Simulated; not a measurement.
Input

```yaml
crystal:
  lattice:
    - [-1.4634968692, 1.4634968692, 1.4634968692]
    - [1.4634968692, -1.4634968692, 1.4634968692]
    - [1.4634968692, 1.4634968692, -1.4634968692]
  atoms:
    - { symbol: Si, position: [0.0, 0.0, 0.0] }
hamiltonian:
  xc: pbesol
  pseudopotentials:
    kind: paw
    paw:
      Si: "pseudopotentials/Si.paw"
basis:
  ecutwfc: 420
  fft_grid_basis: typed
kpoints:
  mp_grid: { grid: [16, 16, 16], shift: [0, 0, 0] }
magnetization:
  spin_polarized: false
scf:
  occupations: { method: fermi_dirac, width: 0.1 }
  lower_state_search: "off"
output:
  stress: true
  write_density: true
  write_potential: true
  elf: true
  volumetric_format: npy
```

and its output:

```
Warning: the record states the generating functional pbe (its physics header spells it `PBE`), which answers neither for hamiltonian.xc's functional nor for the pbesol family's — results may be inconsistent (PPs are generated against a specific XC)
Engine: dft, aarch64-unknown-linux-gnu
Pseudopotentials: kind: paw
Pseudopotential: Si, paw, valence charge 4, recommended cutoff 420 eV (normal) 
Functional definition: PBEsol
  exchange = pbesol_x
  correlation = pbesol_c
Crystal: 1 atoms, lattice volume = 12.538 Å³
Basis set: ecut = 420 eV, 225 PW (Γ)
Bands: 6, of which v1, the nominal top of the filled ones, is band 2 counted from 1 (1 counted from 0)
Symmetry: 48 space group operations
Space group: Im-3m (ITA 229), of the structure as read, at distance tolerance 2.3e-5 Å
k-points: 145 of 4096
Non-local potential: Si, projectors of the file, l = 0: 2, l = 1: 2, l = 2: 2
PAW form: soft (Blöchl's): semilocal exchange-correlation on the pseudo side does not see the compensation charge
PAW frozen core: Si, regenerated for the run's functional, and the local potential with it (the file was generated under x = pbe(κ = 0.804, μ = 0.2195149727645171), c = pbe(β = 0.06672455060314922))
PAW one-centre angular grid: Si, 110 points (default); XC on 64 Gauss nodes
Initial density: superposition of atomic densities (neutral atoms: chi_scale 0, normalization atom), corrected by the library's trained network
Initial wavefunctions: pseudopotential atomic-orbital guess
Functional: x = pbesol(κ = 0.804, μ = 0.12345679012345678), c = pbesol(β = 0.046)
SCF iter   1: F=—  HF=-621.022154 eV  |F-HF|=—  |Δ(HF+E_count)|=         —  Δρ=1.59e-3  dr2=1.88e-4  ethr=1.77e-3  ⟨swp⟩=5.2  Hψ=8355  notcnv=0
SCF iter   2: F=—  HF=-621.022152 eV  |F-HF|=—  |Δ(HF+E_count)|=   1.84e-6  Δρ=7.62e-4  dr2=3.97e-5  ethr=4.69e-6  ⟨swp⟩=1.8  Hψ=2204  notcnv=0
SCF iter   3: F=—  HF=-621.022156 eV  |F-HF|=—  |Δ(HF+E_count)|=   4.32e-6  Δρ=4.96e-5  dr2=2.12e-7  ethr=9.93e-7  ⟨swp⟩=2.2  Hψ=1121  notcnv=0
iter 4 did not close the SCF: its close was put off for the readings that it lacked (scf_convergence_deferred on its scf_iter line)
SCF iter   4: F=-621.022156 eV  HF=-621.022156 eV  |F-HF|=5.35e-9  |Δ(HF+E_count)|=   2.48e-8  Δρ=1.49e-5  dr2=1.96e-8  ethr=5.31e-9  ⟨swp⟩=2.1  Hψ=1134  notcnv=0
iter 5 did not close the SCF: its close was put off for the readings that it lacked (scf_convergence_deferred on its scf_iter line)
SCF iter   5: F=-621.022156 eV  HF=-621.022156 eV  |F-HF|=8.58e-10  |Δ(HF+E_count)|=   2.72e-9  Δρ=4.48e-6  dr2=1.88e-9  ethr=4.89e-10  ⟨swp⟩=1.2  Hψ=868  notcnv=0
SCF iter   6: F=-621.022156 eV  HF=-621.022156 eV  |F-HF|=5.46e-12  |Δ(HF+E_count)|=  7.15e-10  Δρ=3.27e-7  dr2=9.90e-12  ethr=4.71e-11  ⟨swp⟩=3.6  Hψ=3349  notcnv=0
SCF 1 converged in 6 iterations: F = -621.022156 eV  dr2 = 9.90e-12
SCF converged after 6 iterations
Free energy (F): -621.022156 eV
Harris-Foulkes:  -621.022156 eV  (|F-HF|=5.46e-12)
Internal energy: -621.005578 eV  (E = F + TS)
E sigma→0 (E₀):  -621.013867 eV
Entropy (-TS):   -0.016578 eV (-16.578 meV/atom)
Fermi energy:    12.613306 eV
--- Per-component energies (eV) ---
  E_band       = 26.058654
  E_kinetic    = 44.357589
  E_local      = 7.278309  (includes V_loc(G=0)·N_el)
  E_nonlocal   = 25.900631
  E_hartree    = 0.219178
  E_xc         = -57.031468
  E_vxc        = -49.835726  (∫ρ·V_xc dr)
  E_paw        = -498.532730  (= ΣΔE_a)
  E_vpaw       = -2.080512  (= ΣTr[D̂ρ^β])
  E_aug_tail   = 0.000007  (compensation charges beyond the density's cutoff)
  E_ewald      = -143.228653
  E_core_change = 0.031561  (= ΣΔE_core)
  E_smearing   = -0.016578  (= −TS)
  E_closure    = 0.000000  (closes the sum)
  Σ components = -621.022156   (vs F -621.022156, Δ=0.00e0)
--- Stress (GPa, compression-positive) ---
       17.385822       0.000000       0.000000
        0.000000      17.385822      -0.000000
        0.000000      -0.000000      17.385822
  P = ⅓ Tr σ = 17.3858 GPa (173.858 kbar)
--- Band table (eV; the first three rows and the last of 145) ---
  k-point 0: bands = ["-3.0743", "25.8440", "25.8440", "25.8440", "26.1384", "26.1384"]
  k-point 1: bands = ["-2.9416", "23.8196", "24.3557", "25.3900", "25.8608", "27.3289"]
  k-point 2: bands = ["-2.5441", "21.0378", "22.9486", "24.3785", "25.1484", "27.1241"]
  k-point 144: bands = ["12.0893", "12.0893", "12.0893", "14.4040", "14.4040", "15.5028"]
```

The PBEsol equation of state behind this took 0.65 s (wall time) on 2 threads (processor not recorded). The program was a development build.
